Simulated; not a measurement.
Orderings of BeZn3Se4 on the zinc blende lattice

These are results of DFT PBE, scalar-relativistic, plane waves, PAW, not measurements. All cells share a 420 eV cutoff and Γ-centred k meshes spaced about 0.3 Å⁻¹ or finer (0.25 for metals, 2π included). No spin polarisation.

All energies are static (0 K, no zero-point motion). Each row is a relaxed arrangement of Be and Zn on shared sites of the zinc blende type. The column n gives the unlike atoms among the 12 nearest shared sites, averaged over those sites; energies count from the lowest row.

```json
{"row": "1", "space group": "P-4m2 (No. 115)", "source": "invented", "atoms": "8", "n (of 12)": "4.00", "V (Å³/atom)": "21.91", "gap on mesh (eV)": "1.63", "ΔE (meV/atom)": "?"}
{"row": "2", "space group": "P-43m (No. 215)", "source": "invented", "atoms": "8", "n (of 12)": "6.00", "V (Å³/atom)": "21.88", "gap on mesh (eV)": "1.75", "ΔE (meV/atom)": "7.3"}
{"row": "3", "space group": "I-42m (No. 121)", "source": "invented", "atoms": "8", "n (of 12)": "6.00", "V (Å³/atom)": "21.83", "gap on mesh (eV)": "1.74", "ΔE (meV/atom)": "0.0"}
```

The cell of row 1:

```
CELL_PARAMETERS angstrom
3.94058 0.00000 0.00000
0.00000 3.94058 0.00000
0.00000 0.00000 11.28536
ATOMIC_POSITIONS crystal
Be 0.00000 0.00000 0.00000
Zn 0.50000 0.50000 0.76192
Zn 0.50000 0.50000 0.23808
Zn 0.00000 0.00000 0.50000
Se 0.50000 0.00000 0.89395
Se 0.00000 0.50000 0.10605
Se 0.50000 0.00000 0.36901
Se 0.00000 0.50000 0.63099
```

Problem. Estimate the missing energy, and say where the row ranks.

Solution. 12.7 meV/atom, above row 2, the highest. It has the fewest unlike neighbours and lies highest, so they lower the energy here. Rows 2 and 3 share n and still differ by 7.3 meV/atom, so farther pairs, strain or a change of electronic state count too. Row 1: Be has 4 Se at 2.31 Å; Zn on a site of symmetry 2mm has 4 Se at 2.46–2.47 Å; Zn on a site of symmetry -4m2 has 4 Se at 2.46 Å; Se on its first site is surrounded by 2 Be at 2.31 Å and 2 Zn at 2.47 Å; 1 more site not described.

Kohn–Sham gaps at this level usually fall short of measured ones. Only small cells were tried; in real samples the shared sites are often disordered. Some candidate types were left out of the draw beforehand, so a known form may be missing.

The ordering preference probably comes mainly from size mismatch. Be and Zn are both divalent, so exchanging them brings little ionic driving force, but Be–Se bonds are naturally much shorter than Zn–Se bonds. With 6.00 unlike neighbours at this composition, rows 2 and 3 can give every Se one Be and three Zn, and Se can shift towards Be to relieve the misfit. Row 1 instead gathers Be into layers that must share their in-plane lattice with Zn layers. This flattens the Be tetrahedra and leaves the Be–Se bonds, at 2.31 Å, stretched relative to those in pure BeSe.

Volume falls along with energy across all three rows, which fits better strain relief in row 3, though it doesn't prove it. The gap doesn't follow the energy in the same way: rows 2 and 3 are nearly equal despite their energy difference, so the gap seems to respond more to the local Se environment. The ranking doesn't show whether any of these orderings is stable against separation into BeSe and ZnSe.

Cost: 10 of the runs behind this (PBE cell relaxation; inputs of 8 to 16 atoms) took 16 s to 10 min of wall time each (median 70 s), on one thread of Intel Xeon at 2.7 GHz. Launch command: `dft run input.yaml --threads 1 --pin off --max-ram 2560MiB --backend cpu --events-out ev --progress --plain --runs-dir out`. The hosts were shared, so the times are rough. The program was a development build.
